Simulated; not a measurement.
# SnGeTe2 (Pm)

Computed with an electronic-structure code, DFT PBE, scalar-relativistic, plane waves, PAW.

Settings: cutoff 420 eV, Γ-centred mesh 8×8×4 on the computed 8-atom cell, Gaussian smearing of 0.02 eV; no spin polarisation.

The structure is relaxed at this level of theory with its symmetry kept, and needn't be the ground state of this composition.

```xyz
8
Lattice="4.5473 0.0000 0.0000 0.0000 4.3690 0.0000 -0.4746 0.0000 12.5297" Properties=species:S:1:pos:R:3 pbc="T T T"
Sn    3.2439    2.1845    4.5932
Sn    0.9319    0.0000    7.7821
Ge    3.2472    2.1845   10.9222
Ge    1.2629    0.0000    1.4359
Te    3.1268    2.1845    1.5347
Te    3.0719    2.1845    8.0303
Te    0.8368    0.0000    4.7077
Te    0.5696    0.0000   11.1125
```

* Space group: Pm (No. 6)
* Volume per atom: 31.12 Å³
* Formation energy from the elements' standard states (uncorrected): -0.174 eV/atom
* Kohn–Sham band gap: 0.32 eV, indirect from Y2 to Z
* Orbital (Löwdin) character of the top 1 eV of the valence band: Te 5p 60 %, Sn 5s 12 %, Sn 5p 11 %, Ge 4p 8 %
* Orbital (Löwdin) character of the lowest 1 eV of the conduction band: Ge 4p 38 %, Sn 5p 35 %, Te 5p 14 %, Te 5s 7 %
* Electron masses at the edge by direction of the standard setting (m_e; one valley, along these axes only; no spin-orbit coupling): x: 0.16, 0.41; y: 0.87, 0.30; z: 0.48, 0.24
* Hole masses at the edge by direction of the standard setting (m_e; one valley, along these axes only; no spin-orbit coupling): x: 0.12; y: 0.10; z: 0.16
* Bader charge by site (e): Sn (1 in the cell) 0.63, Sn (1 in the cell) 0.63, Ge (1 in the cell) 0.41, Ge (1 in the cell) 0.41, Te (1 in the cell) -0.46, Te (1 in the cell) -0.58, Te (1 in the cell) -0.61, Te (1 in the cell) -0.43

Spin-orbit coupling is left out, which matters for the bands of heavy elements.

The cell was found from a structure generator's guess, not taken from experiment. Kohn–Sham gaps at this level usually fall short of measured ones. Löwdin shares on free-atom orbitals overweight diffuse shells in the empty bands.

Wall-clock times with 8 atoms in the input, where recorded: PBE cell relaxation, 39 s; PBE single point, 2 min. They ran on 4 threads of Intel Xeon 6975P-C (Granite Rapids). Launch command: `dft run input.yaml --threads 4 --pin off --max-ram 8192MiB --backend cpu --events-out ev --progress --plain --runs-dir out`. Each time covers all that its run computed. The hosts were shared, so the times are rough. The program was a development build.
